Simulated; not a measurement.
An input:

```yaml
crystal:
  lattice:
    - [4.5906232412, 0.0, 0.0]
    - [-2.2953116206, 3.9755963461, 0.0]
    - [0.0, 0.0, 2.6288061044]
  atoms:
    - { symbol: Si, position: [1.0, 0.0, 0.0] }
    - { symbol: Si, position: [0.3333333333, 0.6666666667, 0.5] }
    - { symbol: Si, position: [0.6666666667, 0.3333333333, 0.5] }
hamiltonian:
  xc: pbe
  pseudopotentials:
    kind: paw
    paw:
      Si: "pseudopotentials/Si.paw"
basis:
  ecutwfc: 420
  fft_grid_basis: typed
kpoints:
  mp_grid: { grid: [9, 9, 14], shift: [0, 0, 0] }
magnetization:
  spin_polarized: false
scf:
  occupations: { method: fermi_dirac, width: 0.1 }
  lower_state_search: "off"
output:
  stress: true
```

Terminal output

```
Engine: dft, x86_64-unknown-linux-gnu
Pseudopotentials: kind: paw
Pseudopotential: Si, paw, valence charge 4, recommended cutoff 420 eV (normal) 
Functional definition: PBE
  parameter kappa = 0.804
  parameter beta = 0.06672455060314922
  exchange = pbe_x(kappa = kappa, mu = beta*pi^2/3)
  correlation = pbe_c(beta = beta)
Crystal: 3 atoms, lattice volume = 47.977 Å³
Basis set: ecut = 420 eV, 939 PW (Γ)
Bands: 10, of which v1, the nominal top of the filled ones, is band 6 counted from 1 (5 counted from 0)
Symmetry: 24 space group operations
Space group: P6/mmm (ITA 191), of the structure as read, at distance tolerance 3.6e-5 Å
k-points: 96 of 1134
Non-local potential: Si, projectors of the file, l = 0: 2, l = 1: 2, l = 2: 2
PAW form: soft (Blöchl's): semilocal exchange-correlation on the pseudo side does not see the compensation charge
PAW one-centre angular grid: Si, 110 points (default); XC on 64 Gauss nodes
Initial density: superposition of atomic densities (neutral atoms: chi_scale 0, normalization atom), corrected by the library's trained network
Initial wavefunctions: pseudopotential atomic-orbital guess
Functional: x = pbe(κ = 0.804, μ = 0.2195149727645171), c = pbe(β = 0.06672455060314922)
SCF iter   1: F=—  HF=-1905.890460 eV  |F-HF|=—  |Δ(HF+E_count)|=         —  Δρ=1.57e-3  dr2=4.39e-4  ethr=1.77e-3  ⟨swp⟩=5.2  Hψ=6717  notcnv=0
SCF iter   2: F=—  HF=-1905.890998 eV  |F-HF|=—  |Δ(HF+E_count)|=   5.38e-4  Δρ=9.33e-4  dr2=1.68e-4  ethr=3.66e-6  ⟨swp⟩=2.2  Hψ=2072  notcnv=0
SCF iter   3: F=—  HF=-1905.891189 eV  |F-HF|=—  |Δ(HF+E_count)|=   1.91e-4  Δρ=6.75e-5  dr2=2.05e-6  ethr=1.40e-6  ⟨swp⟩=2.0  Hψ=1555  notcnv=0
SCF iter   4: F=—  HF=-1905.891192 eV  |F-HF|=—  |Δ(HF+E_count)|=   3.04e-6  Δρ=2.49e-5  dr2=1.26e-7  ethr=1.71e-8  ⟨swp⟩=2.0  Hψ=1422  notcnv=0
iter 5 did not close the SCF: its close was put off for the readings that it lacked (scf_convergence_deferred on its scf_iter line)
SCF iter   5: F=-1905.891192 eV  HF=-1905.891192 eV  |F-HF|=6.99e-10  |Δ(HF+E_count)|=   2.16e-7  Δρ=2.26e-6  dr2=3.10e-9  ethr=1.05e-9  ⟨swp⟩=2.0  Hψ=1558  notcnv=0
SCF iter   6: F=-1905.891192 eV  HF=-1905.891192 eV  |F-HF|=5.57e-11  |Δ(HF+E_count)|=  7.68e-10  Δρ=5.08e-7  dr2=1.14e-10  ethr=2.59e-11  ⟨swp⟩=1.7  Hψ=3056  notcnv=0
SCF 1 converged in 6 iterations: F = -1905.891192 eV  dr2 = 1.14e-10
SCF converged after 6 iterations
Free energy (F): -1905.891192 eV
Harris-Foulkes:  -1905.891192 eV  (|F-HF|=5.57e-11)
Internal energy: -1905.850813 eV  (E = F + TS)
E sigma→0 (E₀):  -1905.871003 eV
Entropy (-TS):   -0.040379 eV (-13.460 meV/atom)
Fermi energy:    9.310502 eV
--- Per-component energies (eV) ---
  E_band       = 47.852530
  E_kinetic    = 117.655829
  E_local      = -4.211452  (includes V_loc(G=0)·N_el)
  E_nonlocal   = 75.955722
  E_hartree    = 2.179599
  E_xc         = -165.846860
  E_vxc        = -140.530482  (∫ρ·V_xc dr)
  E_paw        = -1536.096876  (= ΣΔE_a)
  E_vpaw       = -5.376308  (= ΣTr[D̂ρ^β])
  E_aug_tail   = 0.000021  (compensation charges beyond the density's cutoff)
  E_ewald      = -395.486796
  E_smearing   = -0.040379  (= −TS)
  E_closure    = 0.000000  (closes the sum)
  Σ components = -1905.891192   (vs F -1905.891192, Δ=0.00e0)
--- Stress (GPa, compression-positive) ---
       -6.833197       0.000000       0.000000
       -0.000000      -6.833197       0.000000
        0.000000       0.000000      -4.808547
  P = ⅓ Tr σ = -6.1583 GPa (-61.583 kbar)
```

Command:

```sh
dft run input.yaml --threads 1 --pin off --max-ram 3584MiB --backend cpu --events-out ev --progress --plain --runs-dir out
```

On 1 thread of Intel(R) Xeon(R) Platinum 8259CL CPU @ 2.50GHz (Skylake/Cascade Lake) (shared host) this took about 5.9 s of wall time and 4.9 s of CPU time.
